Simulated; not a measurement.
# Nb started on a Ga site and Nb started on a Ga site, 7.79 Å apart on the ideal sites in zincblende GaN, 64 atoms, charge 0

All numbers come from an electronic-structure code (PAW, plane waves, no spin–orbit coupling) at the single k point (¼, ¼, ¼) without its symmetry partners. The atoms were relaxed with PBEsol in a fixed cell; other functionals are single points on those atoms unless said otherwise. The valence top and gap of the host come from its small cell on a dense mesh, with the band extrema sought between the mesh points, lined up by the mean potential, PBEsol gap 1.70 eV, r²SCAN gap 2.17 eV.

Cell: a = 8.996 Å, b = 8.996 Å, c = 8.996 Å, α = 90.00°, β = 90.00°, γ = 90.00°.

Nearest atoms after relaxation, from the placed atom (for vacancies from the middle of the vacant sites): N at 1.94 Å, N at 1.94 Å, N at 2.11 Å, N at 2.12 Å, Ga at 3.04 Å, Ga at 3.04 Å, Ga at 3.04 Å, Ga at 3.05 Å.

Chemical potentials μ are those of reference phases of the elements at zero temperature by the same functional (the usual solids, diamond for C, grey Sn, and the molecules H2, N2, O2, F2, Cl2, Br2 and S8).

```csv
functional,E(defect) − E(host) − Σ nμ + q·E_VBM (eV),monopole (eV),alignment (eV),formation energy at E_F = VBM (eV),moment (μB),"wall time, shared host"
PBEsol,4.96,0.00,0.00,4.96,0 (no spin),20 s on NVIDIA GB300 (relaxation)
r²SCAN,5.28,0.00,0.00,5.28,0 (no spin),5.3 s on NVIDIA GB300
```

r²SCAN one-electron levels near the gap (the ten most localised at most), from the host's valence top:

| level (eV) | spin | filling | atoms sharing it | element of the atom with most weight |
| --- | --- | --- | --- | --- |
| -0.24 | both | 2.00 | 37.4 | spread |
| 0.04 | both | 2.00 | 35.4 | spread |
| 0.05 | both | 2.00 | 37.7 | spread |

The runs had no spin polarisation though PBEsol leaves holes or close levels at the Fermi level; a state of higher spin may be lower.

All elements are taken at their own reference at once; growth conditions shift these energies, within the limits that competing phases set.

One k point and a cell of this size can leave errors of several tenths of an eV in such numbers.

Placing two Nb atoms on Ga sites costs energy in both functionals, 4.96 eV in PBEsol and 5.28 eV in r²SCAN. Part of the cost probably comes from the strong d-band cohesion of Nb metal, which the new Nb–N bonds must outweigh.

Nb brings two more valence electrons than the Ga it replaces, so neutral substitution formally means Nb(III) with a d² shell. No localised level appears inside the gap, and the listed states near the valence top are spread like host N 2p states. This suggests that the extra electrons lie at or above the conduction edge, in Nb 4d states mixed with the host band or in the band itself.

The nearest N distances split into a pair at 1.94 Å and another at 2.11 and 2.12 Å. An off-centre shift that strengthens N 2p–Nb 4d bonding on one side would explain this, whereas e-shell Jahn–Teller coupling mainly bends bonds. Without an isolated Nb for comparison, the energies don't show whether the two atoms attract or repel.
